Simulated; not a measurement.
**Calculated with an electronic-structure code: Cu$_{3}$Ni, single run**

The command:

```bash
dft run input.yaml --threads 1 --pin off --max-ram 2560MiB --backend cpu --events-out ev --progress --plain --runs-dir out
```

The input file (plane waves):

```yaml
crystal:
  lattice:
    - [3.628186, 0.0, 0.0]
    - [0.0, 3.628186, 0.0]
    - [0.0, 0.0, 3.628186]
  atoms:
    - { symbol: Ni, position: [0.0, 0.0, 0.0] }
    - { symbol: Cu, position: [0.0, 0.5, 0.5] }
    - { symbol: Cu, position: [0.5, 0.0, 0.5] }
    - { symbol: Cu, position: [0.5, 0.5, 0.0] }
  symmetry: { tolerance: 0.0003 }
kpoints:
  mp_grid: { grid: [2, 2, 2], shift: [0, 0, 0] }
magnetization:
  spin_polarized: false
scf:
  occupations: { method: fermi_dirac }
  n_extra_bands: 1
hamiltonian:
  pseudopotentials: { kind: paw }
  xc: pbe
basis:
  ecutwfc: "22.0 Ry"
output:
  forces: true
  stress: true
  eigenvalues: true
```

Origin of the cell: a known structure type with other elements, at an estimated volume, so it need not be a known compound.

The smearing width isn't typed, so it takes its default of 0.1 eV.

Output (shortened):

```
Warning: basis.ecutwfc = 299.325249 eV is below the records' recommended 420 eV, and the density's cutoff is lower with it unless basis.ecutrho_ratio is high enough to keep the records' densi […]
scf.n_extra_bands = 1 over 38 filled bands (N_el = 75.0): the run solves 39 bands
Pseudopotentials: kind: paw
Pseudopotential: Ni, paw, valence charge 18, recommended cutoff 420 eV (normal), Ni.paw
Pseudopotential: Cu, paw, valence charge 19, recommended cutoff 420 eV (normal), Cu.paw
Functional definition: PBE
  exchange = pbe_x(kappa = kappa, mu = beta*pi^2/3)
  correlation = pbe_c(beta = beta)
Crystal: 4 atoms, lattice volume = 47.760 Å³
Basis set: ecut = 299.325249 eV, 587 PW (Γ), exchange–correlation on 48×48×48 points (8 copies of the dense FFT grid, shifted against one another)
Bands: 39, of which v1, the nominal top of the filled ones, is band 38 counted from 1 (37 counted from 0)
Symmetry: 48 space group operations
[… 6 lines left out …]
Initial density: superposition of atomic densities (neutral atoms: chi_scale 0, normalization atom), corrected by the library's trained network
Functional: x = pbe(κ = 0.804, μ = 0.219515), c = pbe(β = 0.066725)
SCF iter   1: F=—  HF=-25713.379738 eV  Δρ=3.52e-2  dr2=3.74e-1
SCF iter   2: F=—  HF=-25713.311759 eV  Δρ=3.85e-2  dr2=3.86e-1
SCF iter   3: F=—  HF=-25713.274876 eV  Δρ=1.60e-2  dr2=7.56e-2
SCF iter   4: F=—  HF=-25713.264272 eV  Δρ=9.37e-3  dr2=3.37e-2
[… 28 lines left out …]
SCF iter  33: F=—  HF=-25713.261810 eV  Δρ=4.74e-5  dr2=1.19e-6
SCF iter  34: F=—  HF=-25713.261810 eV  Δρ=3.19e-5  dr2=8.18e-7
SCF iter  35: F=—  HF=-25713.261810 eV  Δρ=3.41e-5  dr2=3.76e-7
SCF iter  36: F=-25713.261810 eV  HF=-25713.261810 eV  Δρ=1.25e-5  dr2=4.94e-8
Error: refused after 36 iterations: bands_taken_in = 2.44e-1 (threshold 1.00e-4); the SCF had accepted its state, but the search at its end or the final solves found, or may have found, level […]
WARN: the highest band holds 1.951e0 of 2 at k-index 3, k = (-0.5000, -0.5000, -0.5000), over the threshold 1e-3 (by scf.eigensolver.empty_state_threshold) — raise scf.n_extra_bands (try 45 bands in all)
```

No converged result was reached.

Caveats: no spin polarisation, so a magnetic state may lie lower; settings drawn outside the advised range, so the result may not be the system's; the cutoff lies below the datasets' advice; the k mesh is coarse if the cell is a metal; too few empty bands for the smearing.

Time: 2.6 s on 1 thread of Intel(R) Xeon(R) Platinum 8259CL CPU @ 2.50GHz (Skylake/Cascade Lake), on a shared host, peak memory 0.33 GiB, from the program's own first density.
